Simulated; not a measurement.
These are results of DFT PBE, scalar-relativistic, plane waves, PAW, and for the lanthanide a 4f-in-core norm-conserving potential, in the program, not measurements. Settings: cutoff 690 eV, Γ-centred meshes spaced at most about 0.3 Å⁻¹, and about 0.25 Å⁻¹ or finer for metals (2π included), Gaussian smearing. No spin polarisation.

Each guess is relaxed in cell and atoms at zero pressure, on a coarse mesh first where it starts far from rest and then on a converged one. The steps can't lower the symmetry of the start, but it can rise. Energies are static (0 K, no zero-point motion).

Two unrelaxed guesses for TmSb₂Cl₂:

A.

```yaml
crystal:
  lattice:
    - [5.07924, 0.00000, 0.00000]
    - [0.00000, 5.07924, 0.00000]
    - [0.00000, 0.00000, 6.03619]
  atoms:
    - { symbol: Tm, position: [0.00000, 0.00000, 0.50000] }
    - { symbol: Sb, position: [0.00000, 0.50000, 0.00000] }
    - { symbol: Sb, position: [0.50000, 0.00000, 0.00000] }
    - { symbol: Cl, position: [0.00000, 0.00000, 0.00000] }
    - { symbol: Cl, position: [0.50000, 0.50000, 0.00000] }
```

B.

```yaml
crystal:
  lattice:
    - [4.09660, 0.00000, 0.00000]
    - [-2.04830, 3.54776, 0.00000]
    - [0.00000, 0.00000, 11.00674]
  atoms:
    - { symbol: Tm, position: [0.00000, 0.00000, 0.50000] }
    - { symbol: Sb, position: [0.66667, 0.33333, 0.66074] }
    - { symbol: Sb, position: [0.33333, 0.66667, 0.33926] }
    - { symbol: Cl, position: [0.66667, 0.33333, 0.21548] }
    - { symbol: Cl, position: [0.33333, 0.66667, 0.78452] }
```

Question: Where do they end, and which end is lower?

Answer: B ends lower, by 0.46 eV/atom. A: P4/mmm at 31.1 Å³/atom → P4/mmm at 34.3 Å³/atom; B: P-3m1 at 32.0 Å³/atom → P-3m1 at 36.2 Å³/atom. The shortest distance is 2.46 Å (Tm–Cl) in the end of A and 2.53 Å (Sb–Cl) in the end of B. End of A. Conventional cell: a = 5.910 Å, c = 4.916 Å. Tm is surrounded by 2 Cl at 2.46 Å; Sb has 4 Cl at 2.96 Å; Cl on its first site has 2 Tm at 2.46 Å and 4 Sb at 2.96 Å; 1 more site not described. End of B. Conventional cell: a = 5.474 Å, c = 6.976 Å. Around Tm lie 6 Sb at 3.19 Å and 6 Cl at 3.80 Å; around Sb lie 1 Cl at 2.53 Å and 3 Tm at 3.19 Å; Cl is surrounded by 1 Sb at 2.53 Å, 3 Sb at 3.58 Å and 3 Tm at 3.80 Å.

Ends held by symmetry can be saddle points. Neither end is the lowest form computed: that has space group P-3m1 (No. 164) and lies 0.62 eV/atom below the better end. Weakly bound directions are ill-defined at this level, which has no dispersion term (P-3m1), and this can change margins and order among such cells. These runs have no spin–orbit coupling, which can matter for Sb. In P-3m1, P4/mmm an odd number of valence electrons (the lanthanide is held trivalent, its 4f shell in the core) allows no gap without spin; another valence of the lanthanide, a larger cell or a magnetic state could open one. Some structure types and database cells were kept out of the candidates from the start, so a known form may be missing.

The lanthanide is trivalent by construction, without f bands, f moments or other valences.
